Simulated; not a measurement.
An input (plane waves, PAW) for ThS2 in the fluorite structure that has something wrong with it:

```yaml
crystal:
  lattice:
    - [0.0, 3.3378280531, 3.3378280531]
    - [3.3378280531, 0.0, 3.3378280531]
    - [3.3378280531, 3.3378280531, 0.0]
  atoms:
    - { symbol: THx, position: [0.0, 0.0, 0.0] }
    - { symbol: S, position: [0.25, 0.25, 0.25] }
    - { symbol: S, position: [0.75, 0.75, 0.75] }
basis:
  ecutwfc: 420
  ecutrho_ratio: 4
kpoints:
  mp_grid: { grid: [6, 6, 6] }
hamiltonian:
  xc: pbe
scf:
  occupations: { method: gaussian, width: 0.05 }
  max_iter: 50
output:
  forces: true
  stress: true
```

Launched as:
```sh
dft run input.yaml --threads 2 --pin off --max-ram 3072MiB --backend cpu --events-out ev --progress --plain --runs-dir out
```

What is wrong with it?

An unknown element. Against the sound input: crystal.atoms[0].symbol: "Th" → "THx" (the cap on iterations is only a precaution).

What the program printed:

```
Error: YAML parse error: error: line 7 column 17: `THx` is not an element symbol (H … Og, case-exact)
```

The input was refused before any iteration. Run time: 0.02 s on 2 threads of Arm Neoverse V1 (shared host), peak memory 0.02 GiB. The run before the change (PBE, 420 eV, 6×6×6 mesh) gave:

```tsv
run	P (GPa)	gap on the mesh (eV)	cell moment (μB)	largest force component (eV/Å)
sound	0.0	2.60	–	0.000
```

The start was a prototype's sites filled with these elements. The Crystallography Open Database lists the compound in space group Pnma, so this is a trial structure.

Of that run: Semilocal functionals underestimate band gaps, commonly by a third or more.
